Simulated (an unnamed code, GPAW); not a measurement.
## A script for Li₂S (GLLB-SC)

These are simulated results from GPAW 26.7.0, not measurements. The cell was built from a prototype and was relaxed with r2SCAN in plane waves (unnamed code). Not every such cell is a known phase. All runs are without spin polarisation.

Space group Fm-3m (No. 225), cubic; a = 5.691 Å in the conventional setting, 15.36 Å³ an atom. S is surrounded by 8 Li at 2.46 Å; Li is surrounded by 4 S at 2.46 Å.

GLLB-SC is a model potential. Its fundamental gap is the Kohn-Sham gap plus a derivative discontinuity, which the script evaluates at the band edges among the listed k points. Its total energy isn't variational and serves nothing here.

run.py reads:

```python
import json
from ase import Atoms
from gpaw import GPAW, PW, FermiDirac

atoms = Atoms(['S', 'Li', 'Li'],
              cell=[[0.0, 2.845294, 2.845294], [2.845294, -0.0, 2.845294], [2.845294, 2.845294, -0.0]],
              scaled_positions=[[0.0, -0.0, -0.0], [0.25, 0.25, 0.25], [0.75, 0.75, 0.75]],
              pbc=True)
calc = GPAW(mode=PW(400), xc='GLLBSC', kpts={'size': (6, 6, 6), 'gamma': True},
            occupations=FermiDirac(0.02), maxiter=100, legacy_gpaw=True, txt='gpaw.txt')
atoms.calc = calc
res = {'energy': atoms.get_potential_energy(force_consistent=True)}
res['electrons'] = calc.get_number_of_electrons()
res['k'] = calc.get_ibz_k_points().tolist()
res['levels'] = [calc.get_eigenvalues(kpt=i).tolist() for i in range(len(res['k']))]
points = [[0.0, 0.0, 0.0], [0.5, 0.0, 0.5], [0.625, 0.25, 0.625], [0.375, 0.375, 0.75], [0.5, 0.5, 0.5], [0.5, 0.25, 0.75], [0.0, 0.5, 0.5]]
bands = calc.fixed_density(kpts=points, symmetry='off', nbands=round(res['electrons']) // 2 + 6, convergence={'bands': -2}, txt='bands.txt')
res['points'] = [bands.get_eigenvalues(kpt=i).tolist() for i in range(len(points))]
homo, lumo = bands.get_homo_lumo()
potential = calc.hamiltonian.xc.response.calculate_discontinuity_potential(homo, lumo)
res['discontinuity'] = bands.hamiltonian.xc.response.calculate_discontinuity(potential)
json.dump(res, open('results.json', 'w'))
print('free energy (eV):', round(res['energy'], 5))
```

Command: `python run.py`.

The log gpaw.txt, trimmed of paths, versions and times, then the last line on the terminal. An iter line gives the energy in eV and the logarithms of the changes of orbitals (plane waves alone) and density (c: converged):

```
___ ___ ___ _ _ _
 |   |   |_  | | | |

 | | | | | . | | | |

 |__ |  _|___|_____|  26.7.0
 |___|_|

Input parameters:
  kpts: {gamma: True,
         size: (6, 6, 6)}
  maxiter: 100
  mode: {ecut: 400.0,
         name: pw}
  occupations: {fixmagmom: False,
                name: fermi-dirac,
                width: 0.02}
  xc: GLLBSC

System changes: positions, numbers, cell, pbc, initial_charges, initial_magmoms

Initialize ...

species:
  S:
    name:    Sulfur
    Z:       16.0
    valence: 6
    core:    10
    charge:  0.0  # [|e|]
    compensation charges:
      type: gauss
      rc: 0.24  # [Å]
      lmax: 2
    cutoffs:
      filter: 1.77  # [Å]
      core: 1.66  # [Å]
    projectors
    | kind |    occ | energy [eV] | rcut [Å] |

    |------|--------|-------------|----------|

    |   3s |  2.000 |     -20.260 |    0.974 |

    |   3p |  4.000 |     -10.120 |    0.979 |

    |    s |        |       6.952 |    0.974 |

    |    p |        |      17.091 |    0.979 |

    |    d |        |       0.000 |    0.900 |

    Using partial waves for S as LCAO basis

  Li:
    name:    Lithium
    Z:       3.0
    valence: 1
    core:    2
    charge:  0.0  # [|e|]
    compensation charges:
      type: gauss
      rc: 0.33  # [Å]
      lmax: 2
    cutoffs:
      filter: 1.91  # [Å]
      core: 2.55  # [Å]
    projectors
    | kind |    occ | energy [eV] | rcut [Å] |

    |------|--------|-------------|----------|

    |   2s |  1.000 |      -4.279 |    1.058 |

    |   2p |  0.000 |      -2.495 |    1.058 |

    |    s |        |      22.932 |    1.058 |

    Using partial waves for Li as LCAO basis

Reference energy: -11241.268639  # eV

Spin-paired calculation

Convergence criteria:
 Maximum [total energy] change in last 3 cyles: 0.0005 eV / valence electron
 Maximum integral of absolute [dens]ity change: 0.0001 electrons / valence electron
 Maximum integral of absolute [eigenst]ate change: 4e-08 eV^2 / valence electron
 Maximum number of scf [iter]ations: 100
 (Square brackets indicate name in SCF output, whereas a 'c' in
 the SCF output indicates the quantity has converged.)

Symmetries present (total): 48

  ( 1  0  0)  ( 1  0  0)  ( 1  0  0)  ( 1  0  0)  ( 1  0 -1)  ( 1  0 -1)
  ( 1  0 -1)  ( 1 -1  0)  ( 0  1  0)  ( 0  0  1)  ( 1  0  0)  ( 1 -1  0)
  ( 1 -1  0)  ( 1  0 -1)  ( 0  0  1)  ( 0  1  0)  ( 1 -1  0)  ( 1  0  0)

  ( 1  0 -1)  ( 1  0 -1)  ( 1 -1  0)  ( 1 -1  0)  ( 1 -1  0)  ( 1 -1  0)
  ( 0  1 -1)  ( 0  0 -1)  ( 1  0  0)  ( 1  0 -1)  ( 0 -1  1)  ( 0 -1  0)
  ( 0  0 -1)  ( 0  1 -1)  ( 1  0 -1)  ( 1  0  0)  ( 0 -1  0)  ( 0 -1  1)

  ( 0  1  0)  ( 0  1  0)  ( 0  1  0)  ( 0  1  0)  ( 0  1 -1)  ( 0  1 -1)
  ( 1  0  0)  ( 0  1 -1)  ( 0  0  1)  (-1  1  0)  ( 1  0 -1)  ( 0  1  0)
  ( 0  0  1)  (-1  1  0)  ( 1  0  0)  ( 0  1 -1)  ( 0  0 -1)  (-1  1  0)

  ( 0  1 -1)  ( 0  1 -1)  ( 0  0  1)  ( 0  0  1)  ( 0  0  1)  ( 0  0  1)
  ( 0  0 -1)  (-1  1  0)  ( 1  0  0)  ( 0  1  0)  ( 0 -1  1)  (-1  0  1)
  ( 1  0 -1)  ( 0  1  0)  ( 0  1  0)  ( 1  0  0)  (-1  0  1)  ( 0 -1  1)

  ( 0  0 -1)  ( 0  0 -1)  ( 0  0 -1)  ( 0  0 -1)  ( 0 -1  1)  ( 0 -1  1)
  ( 1  0 -1)  ( 0  1 -1)  ( 0 -1  0)  (-1  0  0)  ( 1 -1  0)  ( 0  0  1)
[... 4 lines left out ...]
  ( 1 -1  0)  ( 0  0  1)  ( 0 -1  1)  (-1  0  0)  ( 1 -1  0)  ( 0  0 -1)

  (-1  1  0)  (-1  1  0)  (-1  1  0)  (-1  1  0)  (-1  0  1)  (-1  0  1)
  ( 0  1  0)  ( 0  1 -1)  (-1  0  1)  (-1  0  0)  ( 0  0  1)  ( 0 -1  1)
  ( 0  1 -1)  ( 0  1  0)  (-1  0  0)  (-1  0  1)  ( 0 -1  1)  ( 0  0  1)

  (-1  0  1)  (-1  0  1)  (-1  0  0)  (-1  0  0)  (-1  0  0)  (-1  0  0)
  (-1  1  0)  (-1  0  0)  ( 0  0 -1)  ( 0 -1  0)  (-1  1  0)  (-1  0  1)
  (-1  0  0)  (-1  1  0)  ( 0 -1  0)  ( 0  0 -1)  (-1  0  1)  (-1  1  0)

216 k-points: 6 x 6 x 6 Monkhorst-Pack grid + [1/12,1/12,1/12]
16 k-points in the irreducible part of the Brillouin zone
       k-points in crystal coordinates                weights
   0:     0.00000000    0.00000000    0.00000000          1/216
   1:     0.16666667    0.16666667    0.00000000          6/216
   2:     0.16666667    0.16666667    0.16666667          8/216
   3:     0.33333333    0.16666667    0.16666667         12/216
   4:     0.33333333    0.33333333   -0.33333333         12/216
   5:     0.33333333    0.33333333    0.00000000          6/216
   6:     0.33333333    0.33333333    0.16666667         24/216
   7:     0.33333333    0.33333333    0.33333333          8/216
   8:     0.50000000    0.33333333   -0.33333333         24/216
   9:     0.50000000    0.33333333   -0.16666667         12/216
          ...
  15:     0.50000000    0.50000000    0.50000000          4/216

Wave functions: Plane wave expansion
  Cutoff energy: 400.000 eV
  Number of coefficients (min, max): 816, 869
  Pulay-stress correction: 0.000000 eV/Ang^3 (de/decut=0.000000)
  Using FFTW library
  ScaLapack parameters: grid=1x1, blocksize=None
  Wavefunction extrapolation:
    Improved wavefunction reuse through dual PAW basis

Occupation numbers: Fermi-Dirac:
  width: 0.0200  # eV

Eigensolver
   Davidson(niter=2)

Densities:
  Coarse grid: 20*20*20 grid
  Fine grid: 40*40*40 grid
  Total Charge: 0.000000

Density mixing:
  Method: separate
  Backend: msr1
  Linear mixing parameter: 0.05
  old densities: 10
  Width of damping distribution: 1.1
  Damping of long wavelength oscillations: 20

Hamiltonian:
  XC and Coulomb potentials evaluated on a 40*40*40 grid
  Using the GLLBSC Exchange-Correlation functional
  External potential:
    NoExternalPotential

XC parameters: GLLBSC functional being used consists of
  -----------------------------------------------------------------------
  | Weight | Module     | Description                                   |

  -----------------------------------------------------------------------
  |  1.000 | SCREENING  | GGA_X_PBE_SOL with 2 nearest neighbor stencil |

  |  1.000 | RESPONSE   | eps=0.0500 eV                                 |

  |  1.000 | XC         | GGA_C_PBE_SOL with 2 nearest neighbor stencil |

  -----------------------------------------------------------------------

Total number of cores used: 1

Number of atoms: 3
Number of atomic orbitals: 12
Number of bands in calculation: 9
Number of valence electrons: 8
Bands to converge: occupied

... initialized

Initializing position-dependent things.

Density initialized from atomic densities
Creating initial wave functions:
  9 bands from LCAO basis set
Positions:
   0 S      0.000000    0.000000    0.000000    ( 0.0000,  0.0000,  0.0000)
   1 Li     1.422647    1.422647    1.422647    ( 0.0000,  0.0000,  0.0000)
   2 Li     4.267941    4.267941    4.267941    ( 0.0000,  0.0000,  0.0000)

Unit cell:
           periodic     x           y           z      points  spacing
  1. axis:    yes    0.000000    2.845294    2.845294    20     0.1643
  2. axis:    yes    2.845294   -0.000000    2.845294    20     0.1643
  3. axis:    yes    2.845294    2.845294   -0.000000    20     0.1643

  Lengths:   4.023853   4.023853   4.023853
  Angles:   60.000000  60.000000  60.000000

Effective grid spacing dv^(1/3) = 0.1792

iter:   1   -10.731255
iter:   2   -12.367248   -1.44  -0.84
iter:   3   -12.222144   -1.17  -0.83
iter:   4   -12.465331   -2.01  -1.04
iter:   5   -12.448128   -1.44  -1.00
iter:   6   -12.389723   -2.25  -1.42
iter:   7   -12.344222   -3.51  -1.50
iter:   8   -12.305154   -2.74  -1.54
iter:   9   -12.294691   -4.08  -2.63
iter:  10   -12.289781   -5.02  -2.98
iter:  11   -12.290808   -5.47  -3.39
iter:  12   -12.289567c  -6.34  -3.37
iter:  13   -12.289279c  -6.89  -3.67
iter:  14   -12.289185c  -7.55c -4.18c

Converged after 14 iterations.

Energy contributions relative to reference atoms: (reference = -11241.268639)

Kinetic:        +26.561914
Potential:      -24.368163
External:        +0.000000
XC:             -14.469737
Entropy (-ST):   -0.000000
Local:           -0.013199
SIC:             +0.000000
--------------------------
Free energy:    -12.289185
Extrapolated:   -12.289185

GLLBSC response reference energy: -0.22342 eV (from HOMO)

Showing only first 2 kpts
 Kpt  Band  Eigenvalues  Occupancy
  0     2     -0.22277    2.00000
  0     3     -0.22276    2.00000
  0     4      4.71112    0.00000
  0     5      6.88350    0.00000

  1     2     -0.60259    2.00000
  1     3     -0.60259    2.00000
  1     4      5.42548    0.00000
  1     5      7.00632    0.00000

Fermi level: 0.98702

Gap: 3.976 eV
Transition (v -> c):
  (s=0, k=0, n=3, [0.00, 0.00, 0.00]) -> (s=0, k=12, n=4, [0.50, 0.50, 0.00])
Direct/indirect transitions are different
Direct gap: 4.934 eV
Transition at: (s=0, k=0, n=3, [0.00, 0.00, 0.00])

free energy (eV): -12.28918
```

The gap in the log is over the mesh alone; results.json adds the listed points. GLLB-SC gives a gap of 6.02 eV (3.976 eV Kohn-Sham over the listed points plus 2.045 eV discontinuity). On the same cell, plane-wave PBE (unnamed code, 8×8×8 k points and the special points) gives a gap of 3.39 eV and r2SCAN a gap of 3.87 eV; on shared hosts these took about 1.1 and 2.3 core-seconds on the 3-atom cell. Semilocal gaps usually lie below measured ones.
